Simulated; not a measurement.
Runs of the program on PtRh. Symmetry: Fm-3m, No. 225, cubic system. Conventional cell: a = 5.167 Å, b = 5.167 Å, c = 5.167 Å, α = 90.00°, β = 90.00°, γ = 90.00°. Rh (site symmetry m-3m) has 6 Pt at 2.58 Å as nearest neighbours. Around Pt (site symmetry m-3m) lie 6 Rh at 2.58 Å. The cell was built by a generator and needn't be a form met in nature.

```tsv
level	U	hubbard projectors	double counting	gap on the mesh (eV)	pressure (GPa)
PBEsol+U	Pt d U = 5 eV, Rh d U = 5 eV	ortho-atomic (the default)	fll (the default)	none	(a)
PBEsol+U	Pt d U = 4 eV, Rh d U = 4 eV	ortho-atomic (the default)	fll (the default)	none	-6.0
PBEsol	-	-	-	none	-8.0
PBEsol+U	Pt d U = 2 eV, Rh d U = 2 eV	ortho-atomic (the default)	fll (the default)	none	-8.0
PBEsol+U	Pt d U = 3 eV, Rh d U = 3 eV	ortho-atomic (the default)	fll (the default)	none	-7.2
```

Alike in all rows: task density of states; potentials or basis built-in PAW; no spin polarisation; cell as given; k mesh 9 × 9 × 9; cutoff (eV) 420; smearing fermi-dirac 0.05 eV.

Problem. Fill in the values left out.

Solution. (a) -4.2.

Caveats: the PAW data sets come from PBE, with cores solved anew for the run's functional, which leaves a small shift of forces and pressure; U without spin polarisation on a metal has little footing (some runs); the U is typed as a test and isn't derived for this compound (some runs).

A k mesh can miss the band edges, and the runs leave out spin-orbit coupling on Pt, Rh.

A gap of «none» marks a metal or a gap under the smearing width.

Runs at the PBE level aren't shown here.

Cost: 5 timed runs behind this (inputs of 2 atoms) took 2 to 3.3 s of wall time each (median 2.5 s), on 2 threads of Intel Xeon Platinum 8488C (Sapphire Rapids). Launch command: `dft run input.yaml --threads 2 --pin off --max-ram 5632MiB --backend cpu --events-out ev --progress --plain --runs-dir out`. The hosts were shared, so the times are rough. The program was a development build.
